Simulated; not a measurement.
**Two self-consistent states of CoCl2, rutile type**

An SCF can end in more than one state. Here CoCl2, rutile type, a known structure type filled with other elements, at an estimated volume, is run from each state found earlier: which lies lowest, and what else changes?

Program: an electronic-structure code. Level of theory: DFT, PBE, with U_eff = 4.14 eV on Co d, plane waves, PAW. These are calculated values, not measurements.

**1. The system as given**

The structure is tetragonal, space group P4_2/mnm (No. 136). The conventional cell has a = 5.863 Å, b = 5.863 Å, c = 3.854 Å, α = 90.00°, β = 90.00°, γ = 90.00°. Around Co (site symmetry mmm) lie 6 Cl at 2.52 Å. Cl (site symmetry m2m) is surrounded by 3 Co at 2.52 Å.

Structure file:

```
Co Cl
1.0
     5.86273    0.00000    0.00000
     0.00000    5.86273    0.00000
     0.00000    0.00000    3.85387
Co Cl
2 4
Direct
  0.00000 0.00000 0.00000
  0.50000 0.50000 0.50000
  0.30400 0.30400 0.00000
  0.69600 0.69600 0.00000
  0.80400 0.19600 0.50000
  0.19600 0.80400 0.50000
```

The states: A, Co1 up, Co2 down (collinear spin); B, Co1 up, Co2 up (collinear spin). Each run reads its own saved solution as saved_state.

**2. Run from state A**

The input, input.yaml:

```yaml
crystal:
  lattice:
    - [5.86272579, 0.0, 0.0]
    - [0.0, 5.86272579, 0.0]
    - [0.0, 0.0, 3.85387263]
  atoms:
    - { symbol: Co, position: [0.0, 0.0, 0.0], spin: 3.0 }
    - { symbol: Co, position: [0.5, 0.5, 0.5], spin: -3.0 }
    - { symbol: Cl, position: [0.304, 0.304, 0.0] }
    - { symbol: Cl, position: [0.696, 0.696, 0.0] }
    - { symbol: Cl, position: [0.804, 0.196, 0.5] }
    - { symbol: Cl, position: [0.196, 0.804, 0.5] }
kpoints:
  mp_grid: { grid: [4, 4, 6], shift: [0, 0, 0] }
  band_path:
    path:
      - [0.0, 0.0, 0.0]
      - [0.0, 0.5, 0.0]
      - [0.5, 0.5, 0.0]
      - [0.0, 0.0, 0.0]
      - [0.0, 0.0, 0.5]
      - [0.0, 0.5, 0.5]
      - [0.5, 0.5, 0.5]
      - [0.0, 0.0, 0.5]
      - [0.0, 0.5, 0.0]
      - [0.0, 0.5, 0.5]
      - [0.5, 0.5, 0.0]
    npoints: 6
magnetization:
  spin_polarized: true
scf:
  occupations: { method: fermi_dirac }
  lower_state_search: "off"
  max_iter: 200
hamiltonian:
  pseudopotentials: { kind: paw }
  xc: pbe
  hubbard:
    projectors: all-electron-ortho-atomic
    sites: [{ species: Co, l: d, u_eff: 4.14 }]
basis:
  ecutwfc: 420
  fft_grid_basis: typed
output:
  forces: true
  stress: true
  eigenvalues: true
  bader: true
  populations: true
  elf: true
  write_potential: true
  volumetric_format: npy
  dos:
    e_range: [-12, 8]
    de: 0.05
    projected: { site_lists: { Cl: [Cl], Co: [Co] } }
checkpoint:
  read: saved_state
```

Standard output (excerpt; [...] marks lines left out):

```text
Warning: checkpoint.read: basis.xc_grid differs: saved 1, current 2 (points along each axis for each point of the dense box; where the key is left out runs that use forces, runs that use the stress, dielectric runs by a finite field, finite-displacement phonons, runs of [...]
Warning: RAYON_NUM_THREADS=1 ignored (pool sized by the plan → 1); use --threads N
Co: projections on atomic orbitals take those of the free atom [Ne] 3s2 3p6 3d7 4s2, of charge +0.00 (hamiltonian.pseudopotentials.projection_atoms); the dataset's partial waves leave at most 1.4e-6 of an orbital's norm unspanned inside its sphere
Cl: projections on atomic orbitals take those of the free atom [Ne] 3s2 3p5, of charge +0.00 (hamiltonian.pseudopotentials.projection_atoms); the dataset's partial waves leave at most 2.1e-7 of an orbital's norm unspanned inside its sphere
[...]
Pseudopotentials: kind: paw
Pseudopotential: Co, paw, valence charge 17, recommended cutoff 420 eV (normal), Co.paw
Pseudopotential: Cl, paw, valence charge 7, recommended cutoff 420 eV (normal), Cl.paw
Functional definition: PBE
[...]
Crystal: 6 atoms, lattice volume = 132.464 Å³
Basis set: ecut = 420 eV, 2601 PW (Γ), exchange–correlation on 80×80×54 points (8 copies of the dense FFT grid, shifted against one another)
Bands: 41, of which v1, the nominal top of the filled ones, is band 31 counted from 1 (30 counted from 0)
Symmetry: 8 space group operations
Space group: Cmmm (ITA 65), of the structure as read, at distance tolerance 5.1e-5 Å
[...]
Free energy (F): -14571.769655 eV
[...]
E sigma→0 (E₀):  -14571.769654 eV
Entropy (-TS):   -0.000002 eV (-0.000 meV/atom)
Fermi energy:    4.985004 eV
[...]
--- Forces (eV/Å), atoms counted from 1 ---
  atom   1  Co     0.00000000    -0.00000000     0.00000000
  atom   2  Co     0.00000000     0.00000000     0.00000000
  atom   3  Cl     0.10222550     0.10222550     0.00000000
  atom   4  Cl    -0.10222550    -0.10222550     0.00000000
  atom   5  Cl     0.10222698    -0.10222698     0.00000000
  atom   6  Cl    -0.10222698     0.10222698     0.00000000
[...]
--- Stress (GPa, compression-positive) ---
       -1.807503      -0.000032       0.000000
       -0.000032      -1.807503       0.000000
        0.000000       0.000000      -3.715731
  P = ⅓ Tr σ = -2.4436 GPa (-24.436 kbar)
--- Band table (eV; the first three rows and the last of 56) ---
[...]
Occupation matrices written to <dir>
--- Löwdin populations: 6 sites ---
  site symbol       q [e]    m [muB]
     0     Co     15.8234     2.7111
     1     Co     15.8234    -2.7111
     2     Cl      7.5173    -0.0372
     3     Cl      7.5173    -0.0372
     4     Cl      7.5173     0.0372
     5     Cl      7.5173     0.0372
  spilling = 0.004581 (of n_electrons = 62.000000)
--- Bader charges: 6 sites ---
  site symbol  charge [e]  shift [e]    m [muB]
     0     Co      1.2283     0.0051     2.7172
     1     Co      1.2283     0.0051    -2.7172
     2     Cl     -0.6141     0.0025    -0.0304
     3     Cl     -0.6141     0.0025    -0.0304
     4     Cl     -0.6141     0.0025     0.0304
     5     Cl     -0.6141     0.0025     0.0304
  estimated error of the sums over rays = 1.7e-4 e
```

It took 60 s on 1 thread of an x86-64 CPU, shared host; peak memory 0.8 GiB.

**3. State A: levels and charges**

Counts of states in windows (eV from the Fermi level; tetrahedra), total and projected:

```csv
from,to,total,up,down,Cl p,Co s,Co d
-7.0,-6.0,6.12,3.06,3.06,0.73,0.05,5.28
-6.0,-5.0,4.97,2.49,2.49,1.81,0.30,2.81
-5.0,-4.0,4.99,2.50,2.50,2.49,0.25,2.16
-4.0,-3.0,8.30,4.15,4.15,5.56,0.11,2.48
-3.0,-2.0,7.47,3.74,3.74,6.11,0.05,1.21
-2.0,-1.0,6.14,3.07,3.07,5.58,0.01,0.51
-1.0,0.0,0.00,0.00,0.00,0.00,0.00,0.00
0.0,1.0,0.00,0.00,0.00,0.00,0.00,0.00
1.0,2.0,5.04,2.53,2.53,0.39,0.04,4.51
2.0,3.0,0.96,0.48,0.48,0.14,0.01,0.79
3.0,4.0,0.38,0.19,0.19,0.06,0.24,0.01
4.0,5.0,2.18,1.09,1.09,0.44,1.27,0.03
```

On the mesh the valence top lies at -1.28 eV and the conduction bottom at 1.39 eV on this scale.

Gathered by element (positive charge: electrons given up): Löwdin charges also hold the electrons that the projection spills.

```csv
element,atoms,Bader charge (e),Bader volume (Å³),Löwdin charge (e),"Bader moment, size (μB)"
Co,2,+1.23,12.0,+1.18,2.72
Cl,4,-0.61,27.1,-0.52,0.03
```

The Löwdin projection spills 0.5 % of the electrons and depends on the orbitals chosen; where it disagrees with Bader's partition, neither is an observable.

Occupation eigenvalues of the Hubbard shells:

```csv
atom,shell,spin,eigenvalues
Co1,d,up,1.00 1.00 1.00 1.00 1.00
Co1,d,down,0.03 0.13 0.13 0.99 0.99
Co2,d,up,0.03 0.13 0.13 0.99 0.99
Co2,d,down,1.00 1.00 1.00 1.00 1.00
```

The main site moments: Co1 up, Co2 down.

**4. State B: the run**

input.yaml, as its differences from that of step 2:

```diff
@@ -7,3 +7,3 @@
     - { symbol: Co, position: [0.0, 0.0, 0.0], spin: 3.0 }
-    - { symbol: Co, position: [0.5, 0.5, 0.5], spin: -3.0 }
+    - { symbol: Co, position: [0.5, 0.5, 0.5], spin: 3.0 }
     - { symbol: Cl, position: [0.304, 0.304, 0.0] }
@@ -14,16 +14,2 @@
   mp_grid: { grid: [4, 4, 6], shift: [0, 0, 0] }
-  band_path:
-    path:
-      - [0.0, 0.0, 0.0]
-      - [0.0, 0.5, 0.0]
-      - [0.5, 0.5, 0.0]
-      - [0.0, 0.0, 0.0]
-      - [0.0, 0.0, 0.5]
-      - [0.0, 0.5, 0.5]
-      - [0.5, 0.5, 0.5]
-      - [0.0, 0.0, 0.5]
-      - [0.0, 0.5, 0.0]
-      - [0.0, 0.5, 0.5]
-      - [0.5, 0.5, 0.0]
-    npoints: 6
 magnetization:
```

Standard output (excerpt; [...] marks lines left out):

```text
Warning: checkpoint.read: basis.xc_grid differs: saved 1, current 2 (points along each axis for each point of the dense box; where the key is left out runs that use forces, runs that use the stress, dielectric runs by a finite field, finite-displacement phonons, runs of [...]
Warning: RAYON_NUM_THREADS=1 ignored (pool sized by the plan → 1); use --threads N
Co: projections on atomic orbitals take those of the free atom [Ne] 3s2 3p6 3d7 4s2, of charge +0.00 (hamiltonian.pseudopotentials.projection_atoms); the dataset's partial waves leave at most 1.4e-6 of an orbital's norm unspanned inside its sphere
Cl: projections on atomic orbitals take those of the free atom [Ne] 3s2 3p5, of charge +0.00 (hamiltonian.pseudopotentials.projection_atoms); the dataset's partial waves leave at most 2.1e-7 of an orbital's norm unspanned inside its sphere
[...]
[... 2 set-up lines as earlier in the session ...]
[...]
  atom   4  Cl    -0.10261916    -0.10261916     0.00000000
  atom   5  Cl     0.10261916    -0.10261916     0.00000000
  atom   6  Cl    -0.10261916     0.10261916     0.00000000
[...]
--- Stress (GPa, compression-positive) ---
       -1.636567       0.000000       0.000000
        0.000000      -1.636567       0.000000
        0.000000       0.000000      -3.354136
  P = ⅓ Tr σ = -2.2091 GPa (-22.091 kbar)
--- Band table (eV; the first three rows and the last of 48) ---
[...]
Occupation matrices written to <dir>
--- Löwdin populations: 6 sites ---
  site symbol       q [e]    m [muB]
     0     Co     15.8118     2.7375
     1     Co     15.8118     2.7375
     2     Cl      7.5224     0.1264
     3     Cl      7.5224     0.1264
     4     Cl      7.5224     0.1264
     5     Cl      7.5224     0.1264
  spilling = 0.004623 (of n_electrons = 62.000000)
--- Bader charges: 6 sites ---
  site symbol  charge [e]  shift [e]    m [muB]
     0     Co      1.2366     0.0051     2.7538
     1     Co      1.2366     0.0051     2.7538
     2     Cl     -0.6183     0.0025     0.1231
     3     Cl     -0.6183     0.0025     0.1231
     4     Cl     -0.6183     0.0025     0.1231
     5     Cl     -0.6183     0.0025     0.1231
  estimated error of the sums over rays = 1.8e-4 e
```

Run time: 46 s. Hardware: 1 thread of an x86-64 CPU, shared host; peak memory 0.57 GiB.

**5. State B: levels and charges**

Counts of states in windows (eV from the Fermi level; tetrahedra), total and projected:

```csv
from,to,total,up,down,Cl p,Co s,Co d
-7.0,-6.0,6.05,6.04,0.00,0.73,0.06,5.21
-6.0,-5.0,5.39,4.02,1.37,1.70,0.28,3.35
-5.0,-4.0,4.54,1.91,2.63,2.50,0.26,1.69
-4.0,-3.0,8.68,2.93,5.75,5.77,0.12,2.63
-3.0,-2.0,7.09,3.26,3.83,5.82,0.04,1.13
-2.0,-1.0,6.23,3.83,2.41,5.78,0.01,0.41
-1.0,0.0,0.00,0.00,0.00,0.00,0.00,0.00
0.0,1.0,0.00,0.00,0.00,0.00,0.00,0.00
1.0,2.0,4.08,0.00,4.08,0.20,0.03,3.77
2.0,3.0,1.95,0.02,1.93,0.31,0.03,1.57
3.0,4.0,0.39,0.31,0.08,0.06,0.25,0.00
4.0,5.0,2.23,1.44,0.80,0.44,1.31,0.02
```

On the mesh the valence top lies at -1.19 eV and the conduction bottom at 1.20 eV on this scale.

By element, from the tables in the log (a charge is positive for electrons lost): Löwdin charges also hold the electrons that the projection spills.

```csv
element,atoms,Bader charge (e),Bader volume (Å³),Löwdin charge (e),"Bader moment, size (μB)"
Co,2,+1.24,12.0,+1.19,2.75
Cl,4,-0.62,27.1,-0.52,0.12
```

Löwdin charges rest on a small set of atomic orbitals that misses 0.5 % of the electrons, so they need not add up to the cell's charge and can differ from Bader's even in sign.

Eigenvalues of the corrected shells' occupation matrices:

```csv
atom,shell,spin,eigenvalues
Co1,d,up,1.00 1.00 1.00 1.00 1.00
Co1,d,down,0.03 0.12 0.12 0.99 0.99
Co2,d,up,1.00 1.00 1.00 1.00 1.00
Co2,d,down,0.03 0.12 0.12 0.99 0.99
```

The main site moments: Co1 up, Co2 up.

**6. Results**

```csv
state,free energy (meV/atom),largest site moment (μB),size of the net moment (μB/cell),gap (eV),pressure (GPa),largest force (eV/Å),SCF cycles
A,0.0,2.68,0.00,2.67,-2.4,0.14,9
B,8.5,2.70,6.00,2.39,-2.2,0.15,9
```

What this shows: State A lies lowest, 8.5 meV per atom under state B. Gaps that take in a band path and gaps read on the mesh alone aren't sampled alike. Every run converged, so convergence alone does not show that a state is the lowest.

Limits of this run: gaps of Fe, Co and Ni magnets can come out low on these datasets.
